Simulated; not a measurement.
A plane-wave DFT run (scalar-relativistic PAW potentials unless the input names others): input and command.

```yaml
crystal:
  lattice:
    - [3.8562852196, 0.0, 0.0]
    - [0.0, 3.8562852196, 0.0]
    - [0.0, 0.0, 3.8562852196]
  atoms:
    - { symbol: Ca, position: [0.0, 0.0, 0.0] }
    - { symbol: Ni, position: [0.0, 0.5, 0.5], spin: 0.44 }
    - { symbol: Ni, position: [0.5, 0.0, 0.5], spin: 0.44 }
    - { symbol: Ni, position: [0.5, 0.5, 0.0], spin: 0.44 }
basis:
  ecutwfc: 420
kpoints:
  mp_grid: { grid: [12, 12, 12] }
hamiltonian:
  xc: pbe96
scf:
  occupations: { method: gaussian, width: 0.1 }
  max_iter: 75
output:
  forces: true
  eigenvalues: true
  stress: true
magnetization:
  spin_polarized: true
```

```bash
dft run input.yaml --threads 1 --pin off --max-ram 2560MiB --backend cpu --events-out ev --progress --plain --runs-dir out
```

Question: Will this input run?

Answer: The program refuses it, because of an unknown functional (hamiltonian.xc: "pbe" → "pbe96"). With the sound run's settings it is accepted.

Abridged log:
```
Error: YAML parse error: error: line 16 column 7: hamiltonian.xc: unknown variant `pbe96`, expected one of `lda`, `lda-pw`, `pw92`, `pbe`, `pbesol`, `rpbe`, `revpbe`, `blyp`, `pbe0`, `revpbe0`, `b3lyp`, `b3lyp5`, `hse06`, `wpbeh`, `hiss`, `lc_wpbe`, `cam_b3lyp`, `hf`, `r2scan`, `r2scanh`, `r2scan0`, `r2scan50`
  --> <input>:16:7
   |
14 |   mp_grid: { grid: [12, 12, 12] }
15 | hamiltonian:
16 |   xc: pbe96
   |       ^ hamiltonian.xc: unknown variant `pbe96`, expected one of `lda`, `lda-pw`, `pw92`, `pbe`, `pbesol`, `rpbe`, `revpbe`, `blyp`, `pbe0`, `revpbe0`, `b3lyp`, `b3lyp5`, `hse06`, `wpbeh`, `hiss`, `lc_wpbe`, `cam_b3lyp`, `hf`, `r2scan`, `r2scanh`, `r2scan0`, `r2scan50`
17 | scf:
18 |   occupations: { method: gaussian, width: 0.1 }
   |
```